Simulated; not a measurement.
**TiNi: one run, from forces to fields**

Aim: for TiNi, a structure type of another compound, with these elements put in, find whether it is a metal or has a gap, how the charge is shared and how far the cell is from equilibrium. The atoms and the cell stay fixed.

Computed, not measured: unnamed code, DFT, PBE, no spin polarisation, plane waves, PAW.

## (1) The structure

The structure is cubic, space group Pm-3m (No. 221). Conventional cell: a = 2.945 Å, b = 2.945 Å, c = 2.945 Å, α = 90.00°, β = 90.00°, γ = 90.00°. Ni (site symmetry m-3m) is surrounded by 8 Ti at 2.55 Å. Ti (site symmetry m-3m) is surrounded by 8 Ni at 2.55 Å.

Its coordinates follow in the input file.

The run starts from a saved solution of this cell (checkpoint.read), perhaps found on another mesh.

## (2) Self-consistent run

input.yaml

```yaml
crystal:
  lattice:
    - [2.94496, 0.0, 0.0]
    - [0.0, 2.94496, 0.0]
    - [0.0, 0.0, 2.94496]
  atoms:
    - { symbol: Ni, position: [0.0, 0.0, 0.0] }
    - { symbol: Ti, position: [0.5, 0.5, 0.5] }
  symmetry: { tolerance: 0.0003 }
kpoints:
  mp_grid: { grid: [11, 11, 11], shift: [0, 0, 0] }
  band_path:
    path:
      - [0.0, 0.0, 0.0]
      - [0.0, 0.5, 0.0]
      - [0.5, 0.5, 0.0]
      - [0.0, 0.0, 0.0]
      - [0.5, 0.5, 0.5]
      - [0.0, 0.5, 0.0]
      - [0.5, 0.5, 0.5]
      - [0.5, 0.5, 0.0]
    npoints: 8
magnetization:
  spin_polarized: false
scf:
  occupations: { method: fermi_dirac }
  lower_state_search: "off"
  max_iter: 200
hamiltonian:
  pseudopotentials: { kind: paw }
  xc: pbe
basis:
  ecutwfc: 420
  fft_grid_basis: typed
output:
  forces: true
  stress: true
  eigenvalues: true
  bader: true
  populations: true
  elf: true
  write_potential: true
  volumetric_format: npy
  dos:
    e_range: [-12, 8]
    de: 0.05
    projected: { site_lists: { Ni: [Ni], Ti: [Ti] } }
checkpoint:
  read: saved_state
```

The program printed:

```text
Warning: checkpoint.read: basis.xc_grid differs: saved 1, current 2 (points along each axis for each point of the dense box; where the key is left out runs that use forces, runs that use the stress, dielectric runs by a finite field, finite-displacement phonons, runs of phonons.displacement_patterns under a GGA or a meta-GGA, phonons by method: dfpt, dielectric runs by the response, runs on support functions, runs on PAW files under a meta-GGA or a hybrid on one, runs at kind: all_electron or under a hybrid on a GGA, runs under a text's formulas of a gradient, and runs on PAW files that evaluate rPW86 or Becke's exchange or LYP's correlation can take a finer level, which can go by the root key accuracy; a number is taken as typed: the saved number, typed, holds this deck to the state's level, where the deck is accepted there); the SCF iterates at this deck's level from the saved density; a trajectory continued from that state goes on on another energy surface; basis.xc_grid: 1, typed and accepted, keeps it on the saved one
Warning: RAYON_NUM_THREADS=1 ignored (pool sized by the plan → 1); use --threads N
Engine: dft, aarch64-unknown-linux-gnu
Pseudopotentials: kind: paw
Pseudopotential: Ni, paw, valence charge 18, recommended cutoff 420 eV (normal), Ni.paw
Pseudopotential: Ti, paw, valence charge 12, recommended cutoff 420 eV (normal), Ti.paw
Functional definition: PBE
  parameter kappa = 0.804
  parameter beta = 0.06672455060314922
  exchange = pbe_x(kappa = kappa, mu = beta*pi^2/3)
  correlation = pbe_c(beta = beta)
Crystal: 2 atoms, lattice volume = 25.541 Å³
Basis set: ecut = 420 eV, 485 PW (Γ), exchange–correlation on 40×40×40 points (8 copies of the dense FFT grid, shifted against one another)
Bands: 19, of which v1, the nominal top of the filled ones, is band 15 counted from 1 (14 counted from 0)
Symmetry: 48 space group operations
Space group: Pm-3m (ITA 221), of the structure as read, at distance tolerance 8.8e-4 Å
k-points: 56 of 1331
Non-local potential: Ni, projectors of the file, l = 0: 3, l = 1: 2, l = 2: 3, l = 3: 1
Non-local potential: Ti, projectors of the file, l = 0: 3, l = 1: 2, l = 2: 3, l = 3: 1
PAW form: soft (Blöchl's): semilocal exchange-correlation on the pseudo side does not see the compensation charge
PAW one-centre angular grid: Ni, 590 points (default); XC on 64 Gauss nodes
PAW one-centre angular grid: Ti, 590 points (default); XC on 64 Gauss nodes
Initial density: read from a saved state, or passed on in memory by an earlier SCF of this step, an earlier step, the calling program or the single point that the run made first
Initial wavefunctions: pseudopotential atomic-orbital guess
Functional: x = pbe(κ = 0.804, μ = 0.2195149727645171), c = pbe(β = 0.06672455060314922)
iter 1 solved again at ethr=2.96e-5 eV; its pass at ethr=3.10e-3 eV (dr2=8.87e-3 eV) is discarded
SCF iter   1: F=—  HF=-8340.087397 eV  |F-HF|=—  |Δ(HF+E_count)|=         —  Δρ=5.74e-3  dr2=8.79e-3  ethr=2.96e-5  ⟨swp⟩=1.2  Hψ=5518  notcnv=0
preconditioner: auto → none  [metal: Δε(μ)=0.042 eV  Ē_g=4.299 eV  σ=0.100 eV  W_gap=0.10  n_scr=6 (ndim 8)  ℏωp=27.5 eV  f_vac=0.000  D(μ)=2.82/eV (n_scr^D=32)]
SCF iter   2: F=—  HF=-8340.086949 eV  |F-HF|=—  |Δ(HF+E_count)|=   4.48e-4  Δρ=2.48e-3  dr2=1.71e-3  ethr=2.93e-5  ⟨swp⟩=1.0  Hψ=1064  notcnv=0
SCF iter   3: F=—  HF=-8340.086848 eV  |F-HF|=—  |Δ(HF+E_count)|=   1.01e-4  Δρ=2.29e-4  dr2=7.01e-6  ethr=5.70e-6  ⟨swp⟩=1.4  Hψ=1092  notcnv=0
SCF iter   4: F=—  HF=-8340.086898 eV  |F-HF|=—  |Δ(HF+E_count)|=   5.08e-5  Δρ=7.09e-5  dr2=6.50e-7  ethr=2.34e-8  ⟨swp⟩=2.0  Hψ=1831  notcnv=0
iter 5 did not close the SCF: its close was put off for the readings that it lacked (scf_convergence_deferred on its scf_iter line)
SCF iter   5: F=-8340.086898 eV  HF=-8340.086898 eV  |F-HF|=3.65e-8  |Δ(HF+E_count)|=   6.06e-8  Δρ=1.87e-5  dr2=4.03e-8  ethr=2.17e-9  ⟨swp⟩=2.5  Hψ=1441  notcnv=0
SCF iter   6: F=-8340.086898 eV  HF=-8340.086898 eV  |F-HF|=6.37e-10  |Δ(HF+E_count)|=   7.46e-9  Δρ=2.36e-6  dr2=7.61e-10  ethr=1.34e-10  ⟨swp⟩=5.6  Hψ=6095  notcnv=0
SCF 1 converged in 6 iterations: F = -8340.086898 eV  dr2 = 7.61e-10
NSCF: frozen V_eff on 57 k-points
SCF converged after 6 iterations
Free energy (F): -8340.086898 eV
Harris-Foulkes:  -8340.086898 eV  (|F-HF|=6.37e-10)
Internal energy: -8339.994891 eV  (E = F + TS)
E sigma→0 (E₀):  -8340.040895 eV
Entropy (-TS):   -0.092007 eV (-46.004 meV/atom)
Fermi energy:    17.367545 eV
--- Per-component energies (eV) ---
  E_band       = -421.330517
  E_kinetic    = 558.913938
  E_local      = -4478.964824  (includes V_loc(G=0)·N_el)
  E_nonlocal   = 640.588847
  E_hartree    = 1892.979401
  E_xc         = -184.309810
  E_vxc        = -234.036396  (∫ρ·V_xc dr)
  E_paw        = -2675.903927  (= ΣΔE_a)
  E_vpaw       = -693.793786  (= ΣTr[D̂ρ^β])
  E_aug_tail   = 0.000694  (compensation charges beyond the density's cutoff)
  E_ewald      = -4093.299210
  E_smearing   = -0.092007  (= −TS)
  E_closure    = 0.000000  (closes the sum)
  Σ components = -8340.086898   (vs F -8340.086898, Δ=0.00e0)
--- Forces (eV/Å), atoms counted from 1 ---
  atom   1  Ni    -0.00000000    -0.00000000    -0.00000000
  atom   2  Ti     0.00000000     0.00000000     0.00000000
  max |Σ_I F_I| component: 3.25e-29 eV/Å
--- Stress (GPa, compression-positive) ---
       12.488461       0.000000       0.000000
        0.000000      12.488461       0.000000
        0.000000       0.000000      12.488461
  P = ⅓ Tr σ = 12.4885 GPa (124.885 kbar)
--- Band table (eV; the first three rows and the last of 56) ---
  k-point 0: bands = ["-86.2691", "-46.6555", "-46.6555", "-46.6555", "-39.6617", "-15.7622", "-15.7622", "-15.7622", "9.3227", "13.2218", "13.2218", "15.2734", "15.2734", "15.2734", "17.8596", "17.8596", "20.1434", "20.1434", "20.1434"]
  k-point 1: bands = ["-86.2691", "-46.6570", "-46.6554", "-46.6554", "-39.6584", "-15.7905", "-15.7601", "-15.7601", "9.4913", "13.2910", "13.2947", "15.2616", "15.2616", "15.2973", "17.7857", "17.8885", "19.9125", "19.9125", "20.1142"]
  k-point 2: bands = ["-86.2689", "-46.6610", "-46.6550", "-46.6550", "-39.6497", "-15.8660", "-15.7546", "-15.7546", "9.9820", "13.4828", "13.4905", "15.2322", "15.2322", "15.3632", "17.5724", "17.9293", "19.3773", "19.3773", "20.0343"]
  k-point 55: bands = ["-86.2662", "-46.6691", "-46.6690", "-46.6690", "-39.5554", "-16.0162", "-16.0160", "-16.0160", "14.3252", "14.4025", "14.4025", "15.0288", "15.0396", "15.0396", "16.1591", "16.1591", "20.5916", "20.5916", "24.0063"]
--- Löwdin populations: 2 sites ---
  site symbol       q [e]
     0     Ni     17.7720
     1     Ti     11.8779
  spilling = 0.011668 (of n_electrons = 30.000000)
--- Bader charges: 2 sites ---
  site symbol  charge [e]  shift [e]
     0     Ni     -1.1942     0.0044
     1     Ti      1.1942     0.0044
  estimated error of the sums over rays = 3.7e-4 e
```

Run time: 14 s. Hardware: 1 thread of an Arm CPU, shared host; peak memory 0.32 GiB.

## (3) How far from equilibrium

All forces vanish by the symmetry of the sites.

Principal stresses (compression positive): 12.49, 12.49, 12.49 GPa; their mean, the pressure, is 12.49 GPa.

## (4) The band path (bands.tsv)

From bands.tsv, levels at the corners of the path, in eV from the Fermi level:

```csv
point,band 14,band 15,band 16,band 17,band 18,band 19
Γ,-2.09,0.49,0.49,2.78,2.78,2.78
X,-1.77,-0.80,-0.59,0.67,0.67,2.38
M,-0.75,0.51,0.51,0.99,2.46,2.46
Γ,-2.09,0.49,0.49,2.78,2.78,2.78
R,-2.30,-1.31,-1.31,3.35,3.35,6.48
X,-1.77,-0.80,-0.59,0.67,0.67,2.38
R,-2.30,-1.31,-1.31,3.35,3.35,6.48
M,-0.75,0.51,0.51,0.99,2.46,2.46
```

The same bands between the corners:

```
distance (1/Å)  band 16  band 17
          0.00     0.49     2.78
          0.27     0.54     2.37
          0.53     0.51     1.56
          0.80    -0.06     0.91
          1.07    -0.59     0.67
          1.33    -0.43     0.88
          1.60     0.31     1.10
          1.87     0.89     0.92
          2.13     0.51     0.99
          2.51     0.62     0.93
          2.89     0.59     0.69
          3.27     0.52     1.95
          3.64     0.49     2.78
          4.10     0.44     1.56
          4.57     0.42     1.52
          5.03    -0.66     2.54
          5.49    -1.31     3.35
          5.87    -0.76     2.57
          6.24     0.03     1.17
          6.62    -0.12     0.53
          7.00    -0.59     0.67
          7.38    -0.12     0.53
          7.75     0.03     1.17
          8.13    -0.76     2.57
          8.51    -1.31     3.35
          8.77    -1.03     2.81
          9.04    -0.81     1.86
          9.31    -0.23     1.21
          9.57     0.51     0.99
```

## (5) States by energy

Counts of states in windows (eV from the Fermi level; tetrahedra), total and projected:

```csv
from,to,total,Ni s,Ni d,Ti s,Ti d
-8.0,-7.0,0.09,0.03,0.00,0.06,0.00
-7.0,-6.0,0.21,0.07,0.00,0.12,0.01
-6.0,-5.0,0.37,0.14,0.03,0.16,0.03
-5.0,-4.0,1.03,0.32,0.26,0.14,0.29
-4.0,-3.0,2.87,0.09,1.83,0.22,0.68
-3.0,-2.0,5.95,0.08,4.88,0.05,0.80
-2.0,-1.0,1.51,0.05,1.00,0.10,0.28
-1.0,0.0,1.89,0.08,0.80,0.07,0.82
0.0,1.0,2.91,0.06,0.60,0.03,2.03
```

The bands computed are complete only to about 1.8 eV above the Fermi level.

## (6) Charges

Gathered by element (positive charge: electrons given up): Löwdin charges also hold the electrons that the projection spills.

```csv
element,atoms,Bader charge (e),Bader volume (Å³),Löwdin charge (e)
Ni,1,-1.19,15.5,+0.23
Ti,1,+1.19,10.1,+0.12
```

The Löwdin projection spills 1.2 % of the electrons and depends on the orbitals chosen; where it disagrees with Bader's partition, neither is an observable.

## (7) Maps of the fields

Maps in the plane spanned by b and c at height 0.000 along a (axes of the input's cell), one cell: b runs left to right (9 points from zero), c bottom to top (9 points), 90° apart. Near the nuclei they are pseudo-fields.

Valence density. Values in e/Å³, 9 rows by 9 columns:
```
23.30 10.10  1.59  0.39  0.25  0.25  0.39  1.59 10.10
 2.66  1.59  0.56  0.30  0.23  0.23  0.30  0.56  1.59
 0.44  0.39  0.30  0.24  0.21  0.21  0.24  0.30  0.39
 0.26  0.25  0.23  0.21  0.19  0.19  0.21  0.23  0.25
 0.26  0.25  0.23  0.21  0.19  0.19  0.21  0.23  0.25
 0.44  0.39  0.30  0.24  0.21  0.21  0.24  0.30  0.39
 2.66  1.59  0.56  0.30  0.23  0.23  0.30  0.56  1.59
23.30 10.10  1.59  0.39  0.25  0.25  0.39  1.59 10.10
60.70 23.30  2.66  0.44  0.26  0.26  0.44  2.66 23.30
```

ELF. Ten even steps from '0' (0.18) to '9' (0.73):
```
531033013
110244201
002333320
334311343
334311343
002333320
110244201
531033013
951033015
```

Atoms within 0.2 Å of the plane, in fractions of b and c: Ni at (0.00, 0.00).

Scans along the contacts give these minima of the density:

```csv
contact,length (Å),minimum at (fraction),density (e/Å³),ELF
Ni1–Ti2,2.550,0.53,0.294,0.20
Ni1–Ni1,2.945,0.50,0.244,0.40
Ti2–Ti2,2.945,0.50,0.187,0.21
```

## (8) Results

| quantity | value |
| --- | --- |
| largest force | 0.000 eV/Å |
| pressure | 12.5 GPa |
| formation energy (elements from separate runs) | -0.33 eV/atom |
| character | metal |
| density of states, mean within 0.25 eV of the Fermi level | 2.7 per eV per cell |
| Bader charges | Ni -1.19, Ti +1.19 e |

What this shows: Bands cross the Fermi level: a metal; within 0.25 eV of the Fermi level the density of states averages 2.7 per eV per cell, mostly Ti d (63 %) and Ni d (27 %). By Bader's partition Ti gives up most (+1.19 e) and Ni takes most (-1.19 e). Against the elements' reference phases (Ni fcc, Ti hcp; separate runs with the same functional) the formation energy is -0.33 eV per atom, a bound cell by that test. At 12.5 GPa the cell is compressed and would expand.

Limits of this run: no spin polarisation, so a magnetic state may lie lower.
